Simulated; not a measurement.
**BaO: strong compression**

One table from this session's results is given with a row withheld; the runs are named, their logs left out.

Computed with an electronic-structure code (DFT LDA, with the methods named in each step, unless a step's input says otherwise).

1 further run of the same task is left out (set aside as unsound or not needed).

## Starting point

The structure is cubic, space group Pm-3m (No. 221). Conventional cell: a = 3.821 Å, b = 3.821 Å, c = 3.821 Å, α = 90.00°, β = 90.00°, γ = 90.00°. Around Ba (site symmetry m-3m) lie 8 O at 3.31 Å. O (site symmetry m-3m) is surrounded by 8 Ba at 3.31 Å.

Coordinates:

```cif
data_structure
_symmetry_space_group_name_H-M 'P 1'
_symmetry_Int_Tables_number 1
_cell_length_a 3.8207
_cell_length_b 3.8207
_cell_length_c 3.8207
_cell_angle_alpha 90.000
_cell_angle_beta 90.000
_cell_angle_gamma 90.000
_cell_volume 55.77
loop_
_atom_site_label
_atom_site_type_symbol
_atom_site_fract_x
_atom_site_fract_y
_atom_site_fract_z
_atom_site_occupancy
Ba1 Ba 0.00000 0.00000 0.00000 1
O1 O 0.50000 0.50000 0.50000 1
```

Whether this phase is the stable one at these pressures isn't tested.

Atoms are numbered in the order of the input: Ba1, O2.

Set-up of the first run:

Input file input.yaml:

```yaml
crystal:
  lattice:
    - [3.8207069992, 0.0, 0.0]
    - [0.0, 3.8207069992, 0.0]
    - [0.0, 0.0, 3.8207069992]
  atoms:
    - { symbol: Ba, position: [0.0, 0.0, 0.0] }
    - { symbol: O, position: [0.5, 0.5, 0.5] }
kpoints:
  mp_grid: { grid: [10, 10, 10] }
scf:
  occupations: { method: fermi_dirac, width: 0.1 }
hamiltonian:
  xc: lda
  pseudopotentials: { kind: paw }
output:
  forces: true
  stress: true
  write_density: true
  write_potential: true
  elf: true
  volumetric_format: npy
relax:
  f_tol: 0.005
  max_steps: 40
  cell: {}
```

Run with:

```bash
$ dft run input.yaml --threads 1 --pin off --max-ram 2048MiB --backend cpu --events-out ev --progress --plain --runs-dir out
```

Among the steps run: Cell relaxed at zero pressure, PAW; Volume scaled by 1, PAW; Volume scaled by 0.92, PAW; Volume scaled by 0.92, PAW (partial_waves polarizable); Volume scaled by 0.84, PAW; Volume scaled by 0.76, PAW; Volume scaled by 0.68, PAW; Volume scaled by 0.6, PAW; Volume scaled by 0.52, PAW; Volume scaled by 0.45, PAW; Volume scaled by 0.45, PAW (source dft).

One of the session's tables, all rows but one given; the rest of the session is left out.

```
                         method  volume over the first  volume (Å³/atom)  pressure (GPa)
                            PAW                      1            16.981            0.00
                            PAW                   0.92            15.622           10.04
                            PAW                   0.84                 ?               ?
                            PAW                   0.76            12.905           51.23
                            PAW                   0.68            11.547           92.41
                            PAW                    0.6            10.189          160.67
                            PAW                   0.52             8.830          277.37
                            PAW                   0.45             7.641          457.25
PAW (partial_waves polarizable)                   0.92            15.622           10.04
            PAW (source dft)                   0.45             7.641          458.89
```

Q: Estimate the row for PAW, 0.84 from the others.

The run gave: volume (Å³/atom): 14.264; pressure (GPa): 25.89. In the column «volume (Å³/atom)» it lies between PAW, 0.76 (12.905) and PAW, 0.92 (15.622).

Cost: 11 timed runs behind this (inputs of 2 atoms) took 2.5 to 31 s of wall time each (median 3 s), on one thread of Arm Neoverse N1. The hosts were shared, and the program was a development build.
